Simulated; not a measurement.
**Two states of LuMnSn**

```
Lu Sn Mn
1.0
     4.53192    0.00000    0.00000
     0.08130   -7.29688    0.00000
     0.00000    0.00000   24.18535
Lu Sn Mn
4 4 4
Direct
  0.22221 0.01989 0.47352
  0.69406 0.48073 0.64855
  0.21237 0.53209 0.52682
  0.75633 0.98014 0.35145
  0.24917 0.27971 0.37842
  0.68525 0.22613 0.54494
  0.17696 0.77758 0.63334
  0.71976 0.72113 0.45201
  0.15868 0.14822 0.60948
  0.71396 0.35680 0.43337
  0.23089 0.63201 0.39353
  0.70466 0.86369 0.56787
```

The numbers come from plane-wave PAW DFT: PBE, with U_eff = 1.09 eV on Mn d (all-electron-ortho-atomic projectors), dipole correction along c, 420 eV, 4×3×1 (shifted by 0.5, 0.5, 0 steps) k points, cold occupations (width 0.0124 eV). Nothing was relaxed.

State A: Mn9 up, Mn10 up, Mn11 down, Mn12 down (collinear spin). State B: Mn9 up, Mn10 up, Mn11 up, Mn12 up (collinear spin).

Task: Which state is lower, and how do they differ?

Result: State A is lower by 17.8 meV an atom at zero smearing.

```csv
state,free energy (meV/atom),largest moment in a small sphere (μB),net moment (μB/cell),gap on mesh (eV),pressure (GPa),largest force (eV/Å)
A,0.0,4.10,0.23,metal,-0.9,1.84
B,17.8,4.11,16.03,metal,-0.8,1.72
```

Origin: a slab in vacuum, so it need not be a known compound. Caveats: the exchange-correlation potential is rough where the density is thin; the k mesh is coarse if the cell is a metal; atoms or cell far from equilibrium; stress is the mean over slab and vacuum.

Of two timed runs behind this (inputs of 12 atoms), the shorter took 2.6 min of wall time and the longer 3.1 min, on 4 threads (processor not recorded). The program was a development build.
